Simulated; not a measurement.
Computed with an electronic-structure code, DFT PBE, scalar-relativistic, plane waves, PAW. Settings: cutoff 420 eV, Γ-centred meshes spaced at most about 0.3 Å⁻¹ (2π included), Gaussian smearing. No spin polarisation in the final relaxations.

All energies are static (0 K, no zero-point motion).

Two forms of C were relaxed alike.

1.

```yaml
crystal:
  lattice:
    - [0.00000, 3.34701, 3.34701]
    - [3.34701, 0.00000, 3.34701]
    - [3.34701, 3.34701, 0.00000]
  atoms:
    - { symbol: C, position: [0.25000, 0.25000, 0.25000] }
    - { symbol: C, position: [0.88240, 0.88240, 0.88240] }
    - { symbol: C, position: [0.88240, 0.88240, 0.35280] }
    - { symbol: C, position: [0.88240, 0.35280, 0.88240] }
    - { symbol: C, position: [0.35280, 0.88240, 0.88240] }
    - { symbol: C, position: [0.64720, 0.11760, 0.11760] }
    - { symbol: C, position: [0.11760, 0.11760, 0.64720] }
    - { symbol: C, position: [0.11760, 0.64720, 0.11760] }
    - { symbol: C, position: [0.11760, 0.11760, 0.11760] }
    - { symbol: C, position: [0.75000, 0.75000, 0.75000] }
```

2.

```yaml
crystal:
  lattice:
    - [4.45683, 0.00000, 0.00000]
    - [-2.22842, 3.85973, 0.00000]
    - [0.00000, 0.00000, 2.52988]
  atoms:
    - { symbol: C, position: [0.89579, 0.44789, 0.25000] }
    - { symbol: C, position: [0.44789, 0.89579, 0.75000] }
    - { symbol: C, position: [0.44789, 0.55211, 0.75000] }
    - { symbol: C, position: [0.10421, 0.55211, 0.75000] }
    - { symbol: C, position: [0.55211, 0.44789, 0.25000] }
    - { symbol: C, position: [0.55211, 0.10421, 0.25000] }
```

Task: Which form is favoured at zero pressure, and by what margin per atom?

Result: Cell 2 is lower, by 0.31 eV/atom. Cell 1 has space group Fm-3m (No. 225), 7.5 Å³/atom and a gap of 2.24 eV on its mesh; cell 2 has space group P6_3/mmc (No. 194), 7.3 Å³/atom and a gap of 2.27 eV. The denser one is the lower, and pressure would at first widen the difference. In cell 1, C on a site of symmetry -43m has 4 C at 1.54 Å; C on a site of symmetry 3m is surrounded by 4 C at 1.54–1.57 Å. In cell 2, C is surrounded by 4 C at 1.50–1.53 Å. Both come from invented guesses. The part of the Crystallography Open Database at hand lists C in space groups No. 58, 69, 71, 141, 166 and others; sharing a group (P6_3/mmc) doesn't make a cell the listed structure.

Kohn–Sham gaps at this level usually fall short of measured ones.

Timing: of two of the runs behind this (PBE cell relaxation; inputs of 6 to 10 atoms), the shorter needed 6.1 s of wall time and the longer 8.4 s, on one thread of Intel Xeon 6975P-C (Granite Rapids). Launch command: `dft run input.yaml --threads 1 --pin off --max-ram 2560MiB --backend cpu --events-out ev --progress --plain --runs-dir out`. The hosts were shared, and the program was a development build.
